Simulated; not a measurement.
Rolling up SnSe: bending stiffness from tube energies

All numbers below come from an electronic-structure code, DFT PBE, scalar-relativistic, plane waves, PAW.

Cutoff 420 eV, Γ-centred meshes of like density (1×1×12 for the 16-atom cell), Gaussian smearing of 0.05 eV, energies at zero smearing and 0 K, each start's symmetry kept, no spin polarisation.

Tubes are rolled from the relaxed SnSe monolayer (P3m1, bond 2.74 Å, gap on the mesh 2.26 eV), with Sn inside where it is buckled; atoms and period are relaxed, and energies count from the flat sheet.

The flat sheet has 6.63 Å² an atom. The widest tube, (4,4), ends at a mean diameter of 8.58 Å and 84.2 meV/atom over the sheet.

Problem. Take the bending stiffness from it and predict the energy of (3,3) (diameter 6.59 Å).

Solution. A thin elastic sheet bent to radius ρ stores D/2ρ² per area, so E = 2DS/d² per atom. The widest tube gives D = E d²/2S = 0.0842 × 8.58² / (2 × 6.63) = 0.47 eV. Then
```tsv
tube	d (Å)	2DS/d² (meV/atom)	computed (meV/atom)	gap on mesh (eV)
(4,4)	8.58	84.2	84.2	1.44
(3,3)	6.59	142.7	147.8	0.99
```

The computed energies fall as d^-2.1. With the diameters of the rolled, unrelaxed sheet (8.63, 6.47 Å) the law would give 149.8 meV/atom, so the choice of diameter matters in narrow tubes. The 1/d² law holds within a tenth, so even these narrow tubes bend like a continuum sheet. The sheet's two faces differ, so the energy also has a term linear in 1/d, which this D absorbs. The flat sheet's gap on its mesh is 2.26 eV.

Cost: 2 runs of about 52 core-minutes in all, on Arm Neoverse V1 (shared hosts).